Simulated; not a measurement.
# Time and memory for InP3

```yaml
crystal:
  lattice:
    - [3.7244993001, 2.1503406735, 3.26205]
    - [-3.7244993001, 2.1503406735, 3.26205]
    - [0.0, -4.300681347, 3.26205]
  atoms:
    - { symbol: In, position: [0.2740975717, 0.2740975717, 0.2740975717] }
    - { symbol: In, position: [0.7259024283, 0.7259024283, 0.7259024283] }
    - { symbol: P, position: [0.7953452762, 0.241837537, 0.7953452762] }
    - { symbol: P, position: [0.7953452762, 0.7953452762, 0.241837537] }
    - { symbol: P, position: [0.241837537, 0.7953452762, 0.7953452762] }
    - { symbol: P, position: [0.2046547238, 0.758162463, 0.2046547238] }
    - { symbol: P, position: [0.758162463, 0.2046547238, 0.2046547238] }
    - { symbol: P, position: [0.2046547238, 0.2046547238, 0.758162463] }
kpoints:
  mp_grid: { grid: [9, 9, 9] }
scf:
  occupations: { method: fermi_dirac, width: 0.05 }
hamiltonian:
  xc: pbe
  pseudopotentials: { kind: paw }
output:
  forces: true
  stress: true
  populations: true
  efg: { quadrupole_moments_barn: { In: 0.772 }, contact_densities: true }
  write_density: true
  write_potential: true
  elf: true
  volumetric_format: npy
relax:
  f_tol: 0.02
  max_steps: 60
```

```sh
dft run input.yaml --threads 1 --pin off --max-ram 3072MiB --backend cpu --events-out ev --progress --plain --runs-dir out
```

It runs on 1 thread of Intel Xeon Platinum 8488C (Sapphire Rapids) (x86_64; 16 cores open to the job, memory cap 3.0 GiB, no GPU), a shared host with a load of 0.2 a core.

(1) Estimate the wall time and the peak memory.

Answers

(1) About 55 s of wall time (55 s of CPU time) and 0.76 GiB. The run holds 56 valence electrons in 36 bands, about 3047 plane waves a k-point and 85 irreducible k-points, and took 15 SCF iterations, over 3 ionic steps. Times on a shared host vary by tens of per cent.
